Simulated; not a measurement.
A plane-wave DFT run (scalar-relativistic PAW potentials unless the input names others): input and command.

```yaml
crystal:
  lattice:
    - [0.0, 4.4694565801, 4.4694565801]
    - [4.4694565801, 0.0, 4.4694565801]
    - [4.4694565801, 4.4694565801, 0.0]
  atoms:
    - { symbol: Rb, position: [0.5, 0.5, 0.5] }
    - { symbol: Rb, position: [0.25, 0.25, 0.25] }
    - { symbol: Rb, position: [0.75, 0.75, 0.75] }
    - { symbol: S, position: [0.0, 0.0, 0.0] }
basis:
  ecutwfc: 420
kpoints:
  mp_grid: { grid: [10, 10, 10] }
hamiltonian:
  xc: pbe
scf:
  occupations: { method: gaussian, width: 0.1 }
  max_iter: 75
output:
  forces: true
  EIGENVALUES: true
  stress: true
```

```bash
dft run input.yaml --threads 1 --pin off --max-ram 2560MiB --backend cpu --events-out ev --progress --plain --runs-dir out
```

What will the program do with this input?

The program refuses it, because of a misspelt key (the key output.eigenvalues typed as EIGENVALUES). With the key spelt rightly it is accepted.

Abridged log:
```
Error: YAML parse error: error: line 22 column 3: unknown field `EIGENVALUES`, expected one of write_density, write_potential, write_potential_components, volumetric_format, write_bands, fatbands, populations, hubbard, elf, band_densities, bader, dos, optics, efg, charged_corrections, wannier, polarization, topological_invariants, transmission, current_voltage, crpa, pair_interaction, rpa_energy, embedding, core_levels, xc_energy_on_converged_density, boltztrap, local_orbitals, orbitals, eigenstates, states_by_energy, atomic_orbital_hamiltonian, active_space, given_orbital_levels, support_matr ...
  --> <input>:22:3
   |
20 | output:
21 |   forces: true
22 |   EIGENVALUES: true
   |   ^ unknown field `EIGENVALUES`, expected one of write_density, write_potential, write_potential_components, volumetric_format, write_bands, fatbands, populations, hubbard, elf, band_densities, bader, dos, optics, efg, charged_corrections, wannier, polarization, topological_invariants, transmission, current_voltage, crpa, pair_interaction, rpa_energy, embedding, core_levels, xc_energy_on_converged_density, boltztrap, local_orbitals, orbitals, eigenstates, states_by_energy, atomic_orbital_hamiltonian, active_space, given_orbital_levels, support_matrices, forces, stress, cutoff_correction,  ...
23 |   stress: true
   |
```